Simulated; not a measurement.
# YbSe (rocksalt): exact exchange against the cheap answer (a further series)

How far do hybrid functionals move YbSe (rocksalt) from its cheap description, and at what price?

Method: DFT at several levels, plane waves, PAW.

### 1 The system as given

The structure is cubic, space group Fm-3m (No. 225). Conventional cell: a = 5.867 Å, b = 5.867 Å, c = 5.867 Å, α = 90.00°, β = 90.00°, γ = 90.00°. Yb (site symmetry m-3m) has 6 Se at 2.93 Å as nearest neighbours. Se (site symmetry m-3m) is surrounded by 6 Yb at 2.93 Å.

Coordinates:

```cif
data_structure
_symmetry_space_group_name_H-M 'P 1'
_symmetry_Int_Tables_number 1
_cell_length_a 4.1486
_cell_length_b 4.1486
_cell_length_c 4.1486
_cell_angle_alpha 60.000
_cell_angle_beta 60.000
_cell_angle_gamma 60.000
_cell_volume 50.49
loop_
_atom_site_label
_atom_site_type_symbol
_atom_site_fract_x
_atom_site_fract_y
_atom_site_fract_z
_atom_site_occupancy
Yb1 Yb 0.50000 0.50000 0.50000 1
Se1 Se 0.00000 0.00000 0.00000 1
```

An earlier run on this cell at PBE gave -0.31 GPa at 25.244 Å³/atom (8×8×8 mesh), metallic.

All runs below keep this geometry.

Levels to run, all on a 6×6×6 mesh: PBE0 form (fraction 0.05); revPBE0. Hardware: 4 threads of Arm Neoverse V2, shared host.

An earlier series ran PBE on this mesh: volume 25.244 Å³/atom, pressure -0.26 GPa, a metal on this mesh.

### 2 PBE0 form (fraction 0.05)

The input, input.yaml:

```yaml
crystal:
  lattice:
    - [0.0, 2.933499761, 2.933499761]
    - [2.933499761, 0.0, 2.933499761]
    - [2.933499761, 2.933499761, 0.0]
  atoms:
    - { symbol: Yb, position: [0.5, 0.5, 0.5] }
    - { symbol: Se, position: [0.0, 0.0, 0.0] }
basis:
  ecutwfc: 420
  ecutrho_ratio: 4
kpoints:
  mp_grid: { grid: [6, 6, 6] }
hamiltonian:
  xc: { exchange: pbe, correlation: pbe, exx: { coeff: 0.05 } }
scf:
  occupations: { method: gaussian, width: 0.05 }
  n_extra_bands: 9
output:
  forces: true
  stress: true
  eigenvalues: true
  populations: true
  hubbard: { sites: [{ species: Yb, l: f }] }
  dos: { projected: true, de: 0.02 }
```

The run is started by

```sh
dft run input.yaml --threads 4 --pin off --max-ram 6144MiB --backend cpu --events-out ev --progress --plain --runs-dir out
```

Log:

```text
Warning: output.stress: scf.convergence.dr2_threshold = 1e-7 eV (the SCF's general default) is looser than the 2e-10 eV advised for a printed stress (1e-10 eV for each atom of the cell: 2). What an SCF threshold leaves in a stress goes as its square root, and in the free energy as the threshold itself, and one threshold admits the most on a small cell: of the crystals measured, under no hybrid functional and no lock of the moments, on runs that ended without the residual-converged pass, on stresses that held no estimate of that error, the worst erred by over 100 MPa in a component at 1e-7 eV an atom and by under 5 at 1e-10. Set scf.convergence.dr2_threshold to 2e-10 eV or tighter. The threshold is an SCF's pass mark: one that does not reach it within its budget of iterations ends unconverged, or closes short of it on a stop that the run arms, and scf.convergence.dr2_threshold's page says what that costs each kind of run
Warning: output.stress: scf.exx.energy_threshold = 1e-6 eV is looser than the 2e-8 eV advised for a stress under a hybrid functional (1e-8 eV for each atom of the cell: 2). Every SCF of the exchange loop can meet its threshold on dr2 while the loop round them stops early: no threshold on dr2 bounds what that leaves in the stress. Set scf.exx.energy_threshold to 2e-8 eV or tighter. The threshold is the loop's pass mark: a loop that does not reach it within its budget of cycles ends unconverged, and scf.exx.energy_threshold's page has the law
Warning: RAYON_NUM_THREADS=4 ignored (pool sized by the plan → 4); use --threads N
Yb: projections on atomic orbitals take those of the free atom [Kr 4d10] 4f14 5s2 5p6 5d0 6s2, of charge +0.00 (hamiltonian.pseudopotentials.projection_atoms); the dataset's partial waves leave at most 1.5e-4 of an orbital's norm unspanned inside its sphere
scf.n_extra_bands = 9 over 20 filled bands (N_el = 40.0): the run solves 29 bands
Engine: dft, aarch64-unknown-linux-gnu
Pseudopotentials: kind: paw
Pseudopotential: Yb, paw, valence charge 24, recommended cutoff 420 eV (normal), Yb.paw
Pseudopotential: Se, paw, valence charge 16, recommended cutoff 420 eV (normal), Se.paw
Functional definition: unnamed
  parameter a_1 = 0.05
  exchange = (1 - a_1)*pbe_x + a_1*exact_x
  correlation = pbe_c
Crystal: 2 atoms, lattice volume = 50.488 Å³
Basis set: ecut = 420 eV, 965 PW (Γ), exchange–correlation on 60×60×60 points (8 copies of the dense FFT grid, shifted against one another)
Bands: 29, of which v1, the nominal top of the filled ones, is band 20 counted from 1 (19 counted from 0)
Symmetry: 48 space group operations
Space group: Fm-3m (ITA 225), of the structure as read, at distance tolerance 3.7e-5 Å
k-points: 16 of 216
Non-local potential: Yb, projectors of the file, l = 0: 3, l = 1: 2, l = 2: 2, l = 3: 3
Non-local potential: Se, projectors of the file, l = 0: 2, l = 1: 2, l = 2: 3, l = 3: 1
PAW form: soft (Blöchl's): semilocal exchange-correlation on the pseudo side does not see the compensation charge
PAW frozen core: Yb, regenerated for the run's functional, and the local potential with it (the file was generated under x = pbe(κ = 0.804, μ = 0.2195149727645171), c = pbe(β = 0.06672455060314922))
PAW frozen core: Se, regenerated for the run's functional, and the local potential with it (the file was generated under x = pbe(κ = 0.804, μ = 0.2195149727645171), c = pbe(β = 0.06672455060314922))
PAW one-centre angular grid: Yb, 590 points (default); XC on 64 Gauss nodes
PAW one-centre angular grid: Se, 590 points (default); XC on 64 Gauss nodes
Initial density: superposition of atomic densities (neutral atoms: chi_scale 0, normalization atom), corrected by the library's trained network
Initial wavefunctions: pseudopotential atomic-orbital guess
Functional: x = pbe(κ = 0.804, μ = 0.2195149727645171), c = pbe(β = 0.06672455060314922), warm-up for x = 0.95 pbe(κ = 0.804, μ = 0.2195149727645171) + 0.05 exact, c = pbe(β = 0.06672455060314922)
SCF iter   1: F=—  HF=-19267.972207 eV  |F-HF|=—  |Δ(HF+E_count)|=         —  Δρ=9.99e-3  dr2=4.47e-2  ethr=1.77e-3  ⟨swp⟩=6.8  Hψ=1937  notcnv=0
preconditioner: auto → none  [insulator: Δε(μ)=0.122 eV  Ē_g=12.808 eV  σ=0.050 eV  W_gap=0.89  n_scr=14 (ndim 8)  ℏωp=27.7 eV  f_vac=0.012  D(μ)=0.29/eV (n_scr^D=0)]
SCF iter   2: F=—  HF=-19268.064606 eV  |F-HF|=—  |Δ(HF+E_count)|=   9.24e-2  Δρ=4.27e-2  dr2=7.90e-1  ethr=1.12e-4  ⟨swp⟩=4.2  Hψ=1403  notcnv=0
SCF iter   3: F=—  HF=-19267.962697 eV  |F-HF|=—  |Δ(HF+E_count)|=   1.02e-1  Δρ=3.77e-3  dr2=5.90e-3  ethr=1.12e-4  ⟨swp⟩=4.0  Hψ=1308  notcnv=0
iter 4 solved again at ethr=1.05e-6 eV; its pass at ethr=1.48e-5 eV (dr2=4.21e-4 eV) is discarded
SCF iter   4: F=—  HF=-19267.961315 eV  |F-HF|=—  |Δ(HF+E_count)|=   1.38e-3  Δρ=7.89e-4  dr2=2.67e-4  ethr=1.05e-6  ⟨swp⟩=3.8  Hψ=1698  notcnv=0
eigensolver tolerance schedule: the retry pair's looser diagonalisation over-reported the residual by 0.58 of it (diagonalisation noise at 0.65 of the residual, at the tolerance the schedule requests for it); recorded, not acted on — ethr = c·dr2/N_el stays at c = 1.0e-1
SCF iter   5: F=—  HF=-19267.961166 eV  |F-HF|=—  |Δ(HF+E_count)|=   1.48e-4  Δρ=3.33e-4  dr2=4.92e-5  ethr=6.68e-7  ⟨swp⟩=3.0  Hψ=810  notcnv=0
SCF iter   6: F=—  HF=-19267.961162 eV  |F-HF|=—  |Δ(HF+E_count)|=   4.74e-6  Δρ=2.35e-5  dr2=1.23e-7  ethr=1.23e-7  ⟨swp⟩=3.1  Hψ=819  notcnv=0
SCF iter   7: F=—  HF=-19267.961163 eV  |F-HF|=—  |Δ(HF+E_count)|=   1.22e-6  Δρ=1.74e-5  dr2=1.23e-7  ethr=3.09e-10  ⟨swp⟩=5.1  Hψ=1488  notcnv=0
SCF iter   8: F=—  HF=-19267.961163 eV  |F-HF|=—  |Δ(HF+E_count)|=   4.25e-8  Δρ=1.50e-5  dr2=1.03e-7  ethr=3.07e-10  ⟨swp⟩=2.0  Hψ=786  notcnv=0
SCF iter   9: F=—  HF=-19267.961163 eV  |F-HF|=—  |Δ(HF+E_count)|=   1.67e-8  Δρ=3.16e-6  dr2=4.31e-9  ethr=2.57e-10  ⟨swp⟩=2.0  Hψ=786  notcnv=0
[... 2 lines left out ...]
SCF 1 converged in 11 iterations: F = -19267.961163 eV  dr2 = 8.37e-13
Initial density: handed on by an earlier stage of this run
Initial wavefunctions: those handed on with the density
Functional: x = 0.95 pbe(κ = 0.804, μ = 0.2195149727645171) + 0.05 exact, c = pbe(β = 0.06672455060314922)
Frozen-core exchange: fock
[... 2 lines left out ...]
preconditioner: auto → none  [insulator: Δε(μ)=0.078 eV  Ē_g=13.469 eV  σ=0.050 eV  W_gap=0.73  n_scr=14 (ndim 8)  ℏωp=27.7 eV  f_vac=0.012  D(μ)=0.34/eV (n_scr^D=0)]
SCF iter   2: F=—  HF=-19267.866876 eV  |F-HF|=—  |Δ(HF+E_count)|=   2.42e-1  Δρ=6.38e-2  dr2=1.77e0  ethr=3.30e-4  ⟨swp⟩=4.1  Hψ=1394  notcnv=0  recentre
SCF iter   3: F=—  HF=-19267.597043 eV  |F-HF|=—  |Δ(HF+E_count)|=   2.70e-1  Δρ=6.74e-3  dr2=1.94e-2  ethr=3.30e-4  ⟨swp⟩=4.1  Hψ=1345  notcnv=0
SCF iter   4: F=—  HF=-19267.592425 eV  |F-HF|=—  |Δ(HF+E_count)|=   4.62e-3  Δρ=1.30e-3  dr2=7.28e-4  ethr=4.83e-5  ⟨swp⟩=3.0  Hψ=954  notcnv=0
SCF iter   5: F=—  HF=-19267.592762 eV  |F-HF|=—  |Δ(HF+E_count)|=   3.38e-4  Δρ=1.81e-3  dr2=1.46e-3  ethr=1.79e-6  ⟨swp⟩=4.1  Hψ=1141  notcnv=0
SCF iter   6: F=—  HF=-19267.592471 eV  |F-HF|=—  |Δ(HF+E_count)|=   2.91e-4  Δρ=9.00e-4  dr2=3.42e-4  ethr=1.79e-6  ⟨swp⟩=2.1  Hψ=788  notcnv=0
SCF iter   7: F=—  HF=-19267.592416 eV  |F-HF|=—  |Δ(HF+E_count)|=   5.51e-5  Δρ=4.38e-5  dr2=1.32e-6  ethr=8.53e-7  ⟨swp⟩=4.0  Hψ=948  notcnv=0
SCF iter   8: F=-19267.592416 eV  HF=-19267.592417 eV  |F-HF|=1.42e-6  |Δ(HF+E_count)|=   8.09e-7  Δρ=4.05e-5  dr2=9.10e-7  ethr=3.09e-9  ⟨swp⟩=4.2  Hψ=1281  notcnv=0
SCF 2 stopped early in 8 iterations: F = -19267.592416 eV  dr2 = 9.10e-7
hybrid outer 1: dexx = +1.040e-3 eV, tail = 4.43e-6 eV
Frozen-core exchange: fock
SCF iter   1: F=—  HF=-19267.592412 eV  |F-HF|=—  |Δ(HF+E_count)|=         —  Δρ=5.13e-5  dr2=9.38e-7  ethr=5.54e-8  ⟨swp⟩=3.4  Hψ=987  notcnv=0
preconditioner: auto → none  [insulator: Δε(μ)=0.194 eV  Ē_g=13.241 eV  σ=0.050 eV  W_gap=0.99  n_scr=14 (ndim 8)  ℏωp=27.7 eV  f_vac=0.016  D(μ)=0.03/eV (n_scr^D=0)]
SCF iter   2: F=—  HF=-19267.592413 eV  |F-HF|=—  |Δ(HF+E_count)|=   1.16e-6  Δρ=1.07e-4  dr2=5.07e-6  ethr=2.34e-9  ⟨swp⟩=4.2  Hψ=1120  notcnv=0
SCF iter   3: F=-19267.592412 eV  HF=-19267.592412 eV  |F-HF|=1.01e-9  |Δ(HF+E_count)|=   1.34e-6  Δρ=5.03e-6  dr2=2.92e-9  ethr=2.34e-9  ⟨swp⟩=4.0  Hψ=1071  notcnv=0
SCF 3 converged in 3 iterations: F = -19267.592412 eV  dr2 = 2.92e-9
  Residual-converged pass: ⟨swp⟩=4.1  Hψ=1269  notcnv=0  max |occ|·‖R‖ = 2.3e-6 eV (tolerance 2.4e-6 eV)  dr2=3.17e-9  dr2_onsite=3.87e-9  max |Δocc| = 6.2e-12
hybrid outer 2: dexx = +2.232e-8 eV, tail = 1.41e-8 eV, Δε = 2.08e-3 eV (about 1.54e-4 eV left of the loop's levels)
hybrid SCF converged: 2 outer / 11 inner (+11 warm-up), last move |dexx| = 2.23e-8 eV, tail = 1.41e-8 eV
Stability not checked: this state was not tested for a lower state beside it, because the functional holds exact exchange (a hybrid, or Hartree-Fock), whose exchange loop this test does not read (fock_operator; see scf.lower_state_search)
Free energy (F): -19267.592412 eV
Frozen-core exchange: fock
Harris-Foulkes:  -19267.592412 eV  (|F-HF|=1.01e-9)
Internal energy: -19267.592376 eV  (E = F + TS)
E sigma→0 (E₀):  -19267.592394 eV
Entropy (-TS):   -0.000036 eV (-0.018 meV/atom)
Fermi energy:    12.443519 eV
--- Per-component energies (eV) ---
  E_band       = -294.856732
  E_kinetic    = 474.203058
  E_local      = -8180.578084  (includes V_loc(G=0)·N_el)
  E_nonlocal   = -42.593605
  E_hartree    = 3724.291639
  E_xc         = -256.558357
  E_vxc        = -289.563384  (∫ρ·V_xc dr)
  E_exx        = -36.455683  (= α·E_x^exact, valence–valence)
  E_paw        = -9241.812026  (= ΣΔE_a)
  E_vpaw       = 368.001756  (= ΣTr[D̂ρ^β])
  E_aug_tail   = -0.000587  (compensation charges beyond the density's cutoff)
  E_ewald      = -5708.219350
  E_core_change = 0.130619  (= ΣΔE_core)
  E_smearing   = -0.000036  (= −TS)
  E_closure    = -0.000001  (closes the sum)
  Σ components = -19267.592412   (vs F -19267.592412, Δ=3.64e-12)
--- Forces (eV/Å), atoms counted from 1 ---
  atom   1  Yb     0.00000000     0.00000000    -0.00000000
  atom   2  Se    -0.00000000     0.00000000     0.00000000
  max |Σ_I F_I| component: 9.85e-29 eV/Å
--- Stress (GPa, compression-positive) ---
        0.477187      -0.000000      -0.000000
       -0.000000       0.477187       0.000000
       -0.000000       0.000000       0.477187
  P = ⅓ Tr σ = 0.4772 GPa (4.772 kbar)
--- Band table (eV; the first three rows and the last of 16) ---
  k-point 0: bands = ["-39.3592", "-36.4330", "-36.4330", "-36.4263", "-36.4263", "-36.4263", "-11.5425", "-11.5425", "-11.5425", "-2.0265", "9.9895", "9.9895", "9.9895", "12.0694", "12.1608", "12.1608", "12.1608", "12.5324", "12.5324", "12.5324", "13.5311", "14.4553", "14.4553", "14.4553", "15.4238", "15.4238", "20.2102", "26.6408", "26.6408"]
  k-point 1: bands = ["-39.3582", "-36.4330", "-36.4330", "-36.4263", "-36.4263", "-36.4263", "-11.5891", "-11.5455", "-11.5455", "-1.8117", "8.7528", "9.6184", "9.6184", "12.0672", "12.1343", "12.1343", "12.1613", "12.2506", "12.2993", "12.2993", "14.2252", "14.9729", "14.9729", "15.4883", "16.4075", "16.4075", "21.3460", "23.3776", "24.4550"]
  k-point 2: bands = ["-39.3562", "-36.4330", "-36.4330", "-36.4263", "-36.4262", "-36.4262", "-11.6794", "-11.5513", "-11.5513", "-1.3431", "7.1238", "9.0171", "9.0171", "12.0528", "12.0940", "12.0940", "12.1624", "12.1657", "12.1657", "12.1660", "14.7303", "16.2205", "16.2205", "17.4429", "18.4558", "18.4558", "20.6494", "21.7928", "21.7928"]
  k-point 15: bands = ["-39.3544", "-36.4329", "-36.4324", "-36.4263", "-36.4262", "-36.4261", "-11.6562", "-11.6162", "-11.6028", "-1.2563", "7.9922", "8.4260", "8.6348", "12.0758", "12.0911", "12.1118", "12.1195", "12.1345", "12.1582", "12.2033", "13.9958", "15.8476", "16.8371", "17.8584", "18.5344", "18.7782", "21.2966", "22.7592", "22.7915"]
--- Löwdin populations: 2 sites ---
  site symbol       q [e]
     0     Yb     23.8424
     1     Se     16.1209
  spilling = 0.000918 (of n_electrons = 40.000000)
--- Occupation matrices: 1 shell (Löwdin-built; ε = 2.00e-2, provisional) ---
  Yb0 f_4F: site group Oh (m-3m)
  Yb0 f_4F -      Tr n = 6.9412  λ = 0.988 0.988 0.988 0.992 0.995 0.995 0.995  [7× z3 0.14 (T1u 0.43) T1u(0.43)]
  Tr n, λ and their labels are of the run-group-symmetrised matrices; stabiliser: 96 of 96 elements of G0×{1,Θ} (closed), max defect 5.6e-15 at τ = 4.2e-3
```

Run time: 17 s. Hardware: 4 threads of Arm Neoverse V2, shared host; peak memory 1.9 GiB.

Read off: volume 25.244 Å³/atom, pressure 0.48 GPa, metallic.

The density of states, summed over windows 1 eV wide (Fermi level at zero):

```csv
from,to,total,Yb 4f,Yb 5d,Se 4p
-7,-6,0.00,0.00,0.00,0.00
-6,-5,0.85,0.00,0.20,0.52
-5,-4,1.23,0.01,0.19,0.88
-4,-3,3.61,0.08,0.66,2.79
-3,-2,0.31,0.02,0.03,0.25
-2,-1,0.00,0.00,0.00,0.00
-1,0,13.98,13.74,0.15,0.07
0,1,0.17,0.05,0.10,0.01
1,2,0.69,0.03,0.51,0.06
2,3,1.48,0.03,1.00,0.11
3,4,1.98,0.01,1.10,0.11
4,5,2.74,0.01,1.84,0.28
5,6,2.89,0.00,1.98,0.21
```

The projection uses the shells of the potentials' files: it has no valence p orbitals on Yb, so such weight is missing from the shares.

[end of part 1 of 2]
